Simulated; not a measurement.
input.yaml

```yaml
crystal:
  lattice:
    - [0.0, 2.0516366621, 2.0516366621]
    - [2.0516366621, 0.0, 2.0516366621]
    - [2.0516366621, 2.0516366621, 0.0]
  atoms:
    - { symbol: W, position: [0.0, 0.0, 0.0] }
hamiltonian:
  xc: pbesol
  pseudopotentials:
    kind: paw
    paw:
      W: "pseudopotentials/W.paw"
basis:
  ecutwfc: 420
  fft_grid_basis: typed
kpoints:
  mp_grid: { grid: [15, 15, 15], shift: [0, 0, 0] }
magnetization:
  spin_polarized: false
scf:
  occupations: { method: fermi_dirac, width: 0.1 }
  lower_state_search: "off"
output:
  stress: true
```

and its output:

```
Warning: the record states the generating functional pbe (its physics header spells it `PBE`), which answers neither for hamiltonian.xc's functional nor for the pbesol family's — results may be inconsistent (PPs are generated against a specific XC)
Engine: dft, aarch64-unknown-linux-gnu
Pseudopotentials: kind: paw
Pseudopotential: W, paw, valence charge 14, recommended cutoff 420 eV (normal) 
Functional definition: PBEsol
  exchange = pbesol_x
  correlation = pbesol_c
Crystal: 1 atoms, lattice volume = 17.272 Å³
Basis set: ecut = 420 eV, 331 PW (Γ)
Bands: 11, of which v1, the nominal top of the filled ones, is band 7 counted from 1 (6 counted from 0)
Symmetry: 48 space group operations
Space group: Fm-3m (ITA 225), of the structure as read, at distance tolerance 2.6e-5 Å
k-points: 120 of 3375
Non-local potential: W, projectors of the file, l = 0: 3, l = 1: 2, l = 2: 2, l = 3: 1
PAW form: soft (Blöchl's): semilocal exchange-correlation on the pseudo side does not see the compensation charge
PAW frozen core: W, regenerated for the run's functional, and the local potential with it (the file was generated under x = pbe(κ = 0.804, μ = 0.2195149727645171), c = pbe(β = 0.06672455060314922))
PAW one-centre angular grid: W, 590 points (default); XC on 64 Gauss nodes
Initial density: superposition of atomic densities (neutral atoms: chi_scale 0, normalization atom), corrected by the library's trained network
Initial wavefunctions: pseudopotential atomic-orbital guess
Functional: x = pbesol(κ = 0.804, μ = 0.12345679012345678), c = pbesol(β = 0.046)
SCF iter   1: F=—  HF=-10256.006655 eV  |F-HF|=—  |Δ(HF+E_count)|=         —  Δρ=3.07e-3  dr2=8.13e-4  ethr=1.77e-3  ⟨swp⟩=5.1  Hψ=7064  notcnv=0
SCF iter   2: F=—  HF=-10256.006390 eV  |F-HF|=—  |Δ(HF+E_count)|=   2.65e-4  Δρ=1.37e-3  dr2=1.32e-4  ethr=5.81e-6  ⟨swp⟩=2.0  Hψ=2608  notcnv=0
SCF iter   3: F=—  HF=-10256.006409 eV  |F-HF|=—  |Δ(HF+E_count)|=   1.97e-5  Δρ=1.97e-4  dr2=2.29e-6  ethr=9.42e-7  ⟨swp⟩=1.0  Hψ=1320  notcnv=0
SCF iter   4: F=—  HF=-10256.006412 eV  |F-HF|=—  |Δ(HF+E_count)|=   2.38e-6  Δρ=2.21e-5  dr2=2.19e-8  ethr=1.63e-8  ⟨swp⟩=2.3  Hψ=1924  notcnv=0
iter 5 did not close the SCF: its close was put off for the readings that it lacked (scf_convergence_deferred on its scf_iter line)
SCF iter   5: F=-10256.006412 eV  HF=-10256.006412 eV  |F-HF|=1.40e-10  |Δ(HF+E_count)|=   9.54e-9  Δρ=1.48e-6  dr2=2.14e-10  ethr=1.56e-10  ⟨swp⟩=2.2  Hψ=1776  notcnv=0
SCF iter   6: F=-10256.006412 eV  HF=-10256.006412 eV  |F-HF|=1.64e-11  |Δ(HF+E_count)|=  1.02e-10  Δρ=4.55e-7  dr2=2.11e-11  ethr=1.53e-12  ⟨swp⟩=1.0  Hψ=3984  notcnv=0
SCF 1 converged in 6 iterations: F = -10256.006412 eV  dr2 = 2.11e-11
SCF converged after 6 iterations
Free energy (F): -10256.006412 eV
Harris-Foulkes:  -10256.006412 eV  (|F-HF|=1.64e-11)
Internal energy: -10255.965239 eV  (E = F + TS)
E sigma→0 (E₀):  -10255.985825 eV
Entropy (-TS):   -0.041173 eV (-41.173 meV/atom)
Fermi energy:    19.914662 eV
--- Per-component energies (eV) ---
  E_band       = -111.039196
  E_kinetic    = 446.582230
  E_local      = -661.983296  (includes V_loc(G=0)·N_el)
  E_nonlocal   = 3.140275
  E_hartree    = 232.332397
  E_xc         = -263.674814
  E_vxc        = -236.632541  (∫ρ·V_xc dr)
  E_paw        = -8435.794325  (= ΣΔE_a)
  E_vpaw       = -126.810729  (= ΣTr[D̂ρ^β])
  E_aug_tail   = -0.000053  (compensation charges beyond the density's cutoff)
  E_ewald      = -1576.789445
  E_core_change = 0.221792  (= ΣΔE_core)
  E_smearing   = -0.041173  (= −TS)
  E_closure    = 0.000000  (closes the sum)
  Σ components = -10256.006412   (vs F -10256.006412, Δ=0.00e0)
--- Stress (GPa, compression-positive) ---
      -20.007841       0.000000      -0.000000
        0.000000     -20.007841      -0.000000
        0.000000      -0.000000     -20.007841
  P = ⅓ Tr σ = -20.0078 GPa (-200.078 kbar)
```

Run time: the PBEsol equation of state behind this took 0.81 s of wall time on 2 threads (processor not recorded). The program was a development build.
